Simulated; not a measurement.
All numbers below come from DFT PBE, scalar-relativistic, plane waves, PAW. Settings: cutoff 420 eV, Γ-centred meshes spaced at most about 0.3 Å⁻¹, and about 0.25 Å⁻¹ or finer for metals (2π included), Gaussian smearing. No spin polarisation.

These are static total energies at zero pressure.

Task: Which of these relaxed structures of Ca3Zn3Pd2 is the lowest in energy?
A. Space group P-6m2 (No. 187), hexagonal, a = 7.264 Å, c = 4.120 Å. Ca has 2 Pd at 2.93 Å, 4 Zn at 3.16 Å, 4 Ca at 3.61–3.65 Å and 2 Pd at 3.63 Å; Zn has 2 Pd at 2.60 Å, 2 Zn at 2.75 Å and 4 Ca at 3.16 Å; Pd on its first site is surrounded by 6 Ca at 2.93 Å; Pd on its second site is surrounded by 6 Zn at 2.60 Å.
B. Space group R32 (No. 155), trigonal, a = 7.492 Å, c = 11.866 Å. Ca has 4 Pd at 3.12–3.23 Å and 6 Zn at 3.15–3.21 Å; around Zn lie 2 Pd at 2.53 Å and 6 Ca at 3.15–3.21 Å; Pd is surrounded by 3 Zn at 2.53 Å and 6 Ca at 3.12–3.23 Å.
C. Space group Pmmm (No. 47), orthorhombic, a = 3.905 Å, b = 4.616 Å, c = 9.564 Å. Around Ca on a site of symmetry mm2 lie 6 Zn at 3.00–3.24 Å, 4 Pd at 3.07 Å, 2 Ca at 3.40 Å and 2 Ca at 3.91 Å; Ca on a site of symmetry mmm is surrounded by 4 Zn at 3.02 Å, 4 Ca at 3.40 Å, 4 Pd at 3.61 Å and 2 Ca at 3.91 Å; around Zn on its first site lie 4 Pd at 2.62 Å, 4 Zn at 3.02 Å and 4 Ca at 3.24 Å; Pd has 2 Zn at 2.62 Å, 2 Zn at 2.90 Å, 4 Ca at 3.07 Å, 1 Pd at 3.50 Å and 2 Ca at 3.61 Å; 2 more sites not described.

Result: B. The next of these, C, lies 93 meV/atom higher. Counting all near atoms (those within 1.25 times the shortest distance at each site; a plus sign parts nearer from farther groups; a slash parts the counts of unlike sites): B has Ca 10, Zn 2+2, Pd 3+3; C has Ca 12/4+8, Zn 8/12/4+8, Pd 2+6; A has Ca 6+6, Zn 4+4, Pd 6. All come from invented guesses.

Cells relaxed within their symmetry can be saddle points. Some structure types and database cells were kept out of the candidates from the start, so a known form may be missing.
